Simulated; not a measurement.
Elements on the sites of an ideal zinc blende lattice, at a guessed lattice constant:

```xyz
24
Lattice="-4.7728 -4.7728 0.0000 0.0000 4.7728 4.7728 -4.7728 4.7728 -4.7728" Properties=species:S:1:pos:R:3 pbc="T T T"
B    -2.3864   -2.3864    0.0000
B     0.0000    0.0000    0.0000
B    -4.7728    0.0000    0.0000
B    -4.7728    4.7728    0.0000
N    -5.9660    3.5796   -3.5796
N    -5.9660    1.1931   -1.1932
N    -3.5796    3.5795   -1.1932
Al   -7.1591    0.0000   -2.3864
Al   -4.7728    2.3864   -2.3864
Al   -2.3864    2.3863    0.0000
Al   -2.3864    0.0000    2.3864
Al    0.0000    2.3864    2.3864
Al   -7.1591    2.3864    0.0000
Al   -4.7728    2.3863    2.3864
Al   -2.3864    4.7727    2.3864
P    -8.3523    1.1932   -3.5796
P    -3.5796    1.1932    1.1932
P    -1.1932    3.5796    1.1932
P    -5.9660    5.9660   -1.1932
P    -8.3523    3.5796   -1.1932
P    -5.9660    3.5795    1.1932
P    -3.5796    5.9659    1.1932
P    -3.5796   -1.1932   -1.1932
P    -1.1932    1.1932   -1.1932
```

Cell and atoms were relaxed without symmetry on coarser meshes and computed once more. Computed with an electronic-structure code, DFT PBEsol, scalar-relativistic, plane waves, PAW.

Cutoff 420 eV; k points 6×6×4 on the computed 24-atom cell (Γ-centred); Gaussian smearing, width 0.02 eV; no spin polarisation.

The relaxation ran on 2×2×2 (shifted) k points with a smearing of 0.1 eV, from sites shaken by 0.02 Å.

Question: What does the relaxation give?

Answer: A volume of 14.63 Å³/atom and a gap on the mesh of 0.20 eV. It lies 0.33 eV/atom below the elements' standard states (static lattices, no corrections for gases). The atoms leave their sites by 0.30 Å (root mean square) and 0.49 Å at most, and the cell stretches by up to 1.0 % at fixed volume.

```
B N Al P
1.0
    -4.90707   -4.85126    0.01248
    -0.00300    4.84178    4.93527
    -4.87461    4.83129   -4.92179
B N Al P
4 3 8 9
Direct
  0.47644 0.02794 0.97709
  0.06522 0.02963 0.97569
  0.64608 0.31224 0.37495
  0.31926 0.62891 0.66549
  0.32719 0.15261 0.91313
  0.64831 0.31893 0.56473
  0.19387 0.36790 0.61464
  0.84999 0.21154 0.64538
  0.34984 0.19488 0.68032
  0.18181 0.34007 0.38582
  0.48619 0.46279 0.99644
  0.00110 0.50302 0.01746
  0.81091 0.62524 0.64125
  0.66862 0.83959 0.30077
  0.15697 0.82531 0.32977
  0.81575 0.15811 0.91202
  0.51541 0.46883 0.26629
  0.94833 0.45461 0.28936
  0.34924 0.69702 0.90557
  0.85467 0.70615 0.91708
  0.63827 0.82523 0.57615
  0.18836 0.82001 0.59695
  0.49612 0.02591 0.21732
  0.02277 0.02702 0.21067
```

The final mesh leaves forces up to 0.12 eV/Å and stresses up to 1.1 GPa: the relaxation ran on a coarser mesh, so the cell's shape, its bonds and its energy belong partly to that mesh.

Cost: 2 runs of about 4.6 core-minutes in all (earlier runs that led there not counted), on Intel Xeon Platinum 8488C (Sapphire Rapids) (shared hosts).